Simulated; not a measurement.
ZnP: convergence with k mesh

The system is ZnP.

```
Zn P
1.0
    -2.12847    2.12847    2.07806
     2.12847   -2.12847    2.07806
     2.12847    2.12847   -2.07806
Zn P
1 1
Cartesian
  0.0367 -0.0194 2.0822
  -0.0299 -0.0057 -0.0105
```

The cell was built by a generator and needn't be a form met in nature.

The cell isn't the ideal one: atoms moved at random, drawn with an rms of 0.05 Å.

* Program: an electronic-structure code
* Task: convergence study
* Functional: PBE
* Potentials or basis: NC
* Cutoff: 1143 eV (not typed: the program's choice for these potentials)
* k mesh: 3 × 3 × 3
* Occupations: gaussian, width 0.1 eV
* Spin: no spin polarisation

These are the settings of the first run; the series varies k mesh, with any setting tied to it.

Hardware: 2 threads of Arm Neoverse V2, on a shared host.

| k mesh | energy less the tightest run, at zero smearing (meV/atom) | pressure (GPa) | largest force (eV/Å) | SCF cycles | CPU time (s) | peak memory (GiB) |
| --- | --- | --- | --- | --- | --- | --- |
| 3 × 3 × 3 | 130.29 | 13.09 | 0.657 | 7 | 2.5 | 0.29 |
| 4 × 4 × 3 | 32.13 | 12.35 | 0.607 | 8 | 4.6 | 0.3 |
| 4 × 4 × 4 | -8.73 | 11.99 | 0.595 | 7 | 6.5 | 0.32 |
| 5 × 5 × 5 | -22.69 | 11.73 | 0.585 | 8 | 10 | 0.36 |
| 7 × 7 × 6 | -14.85 | 11.74 | 0.581 | 8 | 23 | 0.48 |
| 8 × 8 × 8 | -5.63 | 12.03 | 0.578 | 8 | 40 | 0.65 |
| 10 × 10 × 10 | 2.89 | 12.02 | 0.579 | 8 | 78 | 1 |
| 12 × 12 × 12 | 2.13 | 11.87 | 0.579 | 8 | 130 | 1.6 |
| 15 × 15 × 14 | 0.00 | 11.81 | 0.583 | 8 | 240 | 2.6 |

Against the tightest run, the pressure stays within 0.1 GPa from 12 × 12 × 12 on; the largest force stays within 0.005 eV/Å from 10 × 10 × 10 on. Not settled before the last step: the energy (to 1 meV/atom). Meshes of other sizes hit other points, so gaps and Fermi surfaces needn't settle smoothly. The tightest run that finished is the yardstick and may itself not be fully converged.
